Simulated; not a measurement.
A relaxation computed with an electronic-structure code, from input to last step.

```yaml
crystal:
  lattice:
    - [2.0137059598, 1.1626136779, 9.3345485872]
    - [-2.0137059598, 1.1626136779, 9.3345485872]
    - [0.0, -2.3252273558, 9.3345485872]
  atoms:
    - { symbol: Ca, position: [0.0, 0.0, 0.0] }
    - { symbol: Ca, position: [0.2095, 0.2095, 0.2095] }
    - { symbol: Ca, position: [0.7905, 0.7905, 0.7905] }
    - { symbol: Pd, position: [0.4, 0.4, 0.4] }
    - { symbol: Pd, position: [0.6, 0.6, 0.6] }
basis:
  ecutwfc: 420
kpoints:
  mp_grid: { grid: [6, 6, 6] }
hamiltonian:
  xc: pbe
scf:
  occupations: { method: gaussian, width: 0.1 }
  lower_state_search: "off"
output:
  forces: true
  stress: true
  eigenvalues: true
relax:
  adjacent_minimum: "off"
  f_tol: 0.04
  max_steps: 70
  cell: { stress_tol: 0.4 }
```

```bash
dft run input.yaml --threads 1 --pin off --max-ram 2560MiB --backend cpu --events-out ev --progress --plain --runs-dir out
```

Computed with DFT PBE, scalar-relativistic, plane waves, PAW.

Of 6 frames 6 are shown, positions in Å and forces in eV/Å; the SCF threshold varies from step to step. Steps run on the plane waves of an earlier cell, with a Pulay correction in the pressure. The basis is chosen afresh for the last frame, the zero of the energies, and at times for earlier ones too; energy and pressure step there, also at an unchanged geometry.

```xyz
5
Lattice="2.0137 1.1626 9.3345 -2.0137 1.1626 9.3345 0.0000 -2.3252 9.3345" Properties=species:S:1:pos:R:3:forces:R:3 pbc="T T T" step=1 free_energy_over_end_meV_per_atom=131.60 pressure_GPa=2.77
Ca    0.0000    0.0000    0.0000    0.0000    0.0000    0.0000
Ca    0.0000    0.0000    5.8668    0.0000    0.0000    1.4308
Ca    0.0000    0.0000   22.1369    0.0000    0.0000   -1.4308
Pd    0.0000    0.0000   11.2015    0.0000    0.0000    0.0702
Pd    0.0000    0.0000   16.8022    0.0000    0.0000   -0.0702
5
Lattice="2.0440 1.1801 9.4823 -2.0440 1.1801 9.4823 0.0000 -2.3602 9.4823" Properties=species:S:1:pos:R:3:forces:R:3 pbc="T T T" step=2 free_energy_over_end_meV_per_atom=43.28 pressure_GPa=2.12
Ca    0.0000    0.0000    0.0000    0.0000    0.0000    0.0000
Ca    0.0000    0.0000    6.1576    0.0000    0.0000    0.3443
Ca    0.0000    0.0000   22.2894    0.0000    0.0000   -0.3443
Pd    0.0000    0.0000   11.3380    0.0000    0.0000   -0.2739
Pd    0.0000    0.0000   17.1090    0.0000    0.0000    0.2739
5
Lattice="2.1078 1.2169 9.9491 -2.1078 1.2169 9.9491 0.0000 -2.4338 9.9491" Properties=species:S:1:pos:R:3:forces:R:3 pbc="T T T" step=3 free_energy_over_end_meV_per_atom=11.00 pressure_GPa=-0.65
Ca    0.0000    0.0000    0.0000    0.0000    0.0000    0.0000
Ca    0.0000    0.0000    6.6611    0.0000    0.0000   -0.0395
Ca    0.0000    0.0000   23.1861    0.0000    0.0000    0.0395
Pd    0.0000    0.0000   11.8044    0.0000    0.0000   -0.2954
Pd    0.0000    0.0000   18.0428    0.0000    0.0000    0.2954
5
Lattice="2.0908 1.2071 9.9626 -2.0908 1.2071 9.9626 0.0000 -2.4143 9.9626" Properties=species:S:1:pos:R:3:forces:R:3 pbc="T T T" step=4 free_energy_over_end_meV_per_atom=6.24 pressure_GPa=-0.11
Ca    0.0000    0.0000    0.0000    0.0000    0.0000    0.0000
Ca    0.0000    0.0000    6.6848    0.0000    0.0000   -0.1012
Ca    0.0000    0.0000   23.2028    0.0000    0.0000    0.1012
Pd    0.0000    0.0000   11.7862    0.0000    0.0000   -0.2548
Pd    0.0000    0.0000   18.1014    0.0000    0.0000    0.2548
5
Lattice="2.0656 1.1926 10.1426 -2.0656 1.1926 10.1426 0.0000 -2.3851 10.1426" Properties=species:S:1:pos:R:3:forces:R:3 pbc="T T T" step=5 free_energy_over_end_meV_per_atom=0.65 pressure_GPa=-0.06
Ca    0.0000    0.0000    0.0000    0.0000    0.0000    0.0000
Ca    0.0000    0.0000    6.8108    0.0000    0.0000    0.0101
Ca    0.0000    0.0000   23.6171    0.0000    0.0000   -0.0101
Pd    0.0000    0.0000   11.8963    0.0000    0.0000    0.0220
Pd    0.0000    0.0000   18.5317    0.0000    0.0000   -0.0220
5
Lattice="2.0656 1.1926 10.1426 -2.0656 1.1926 10.1426 0.0000 -2.3851 10.1426" Properties=species:S:1:pos:R:3:forces:R:3 pbc="T T T" step=6 free_energy_over_end_meV_per_atom=0.00 pressure_GPa=-0.02
Ca    0.0000    0.0000    0.0000    0.0000    0.0000    0.0000
Ca    0.0000    0.0000    6.8108    0.0000    0.0000    0.0102
Ca    0.0000    0.0000   23.6171    0.0000    0.0000   -0.0102
Pd    0.0000    0.0000   11.8963    0.0000    0.0000    0.0225
Pd    0.0000    0.0000   18.5317    0.0000    0.0000   -0.0225
```

The start puts this composition into another compound's structure type, which needn't suit it. At the end the space group is R-3m (tolerance 0.05 Å).

It took 59 s on 1 thread of Arm Neoverse V1 (shared host), peak memory 0.45 GiB.

The k mesh is coarse.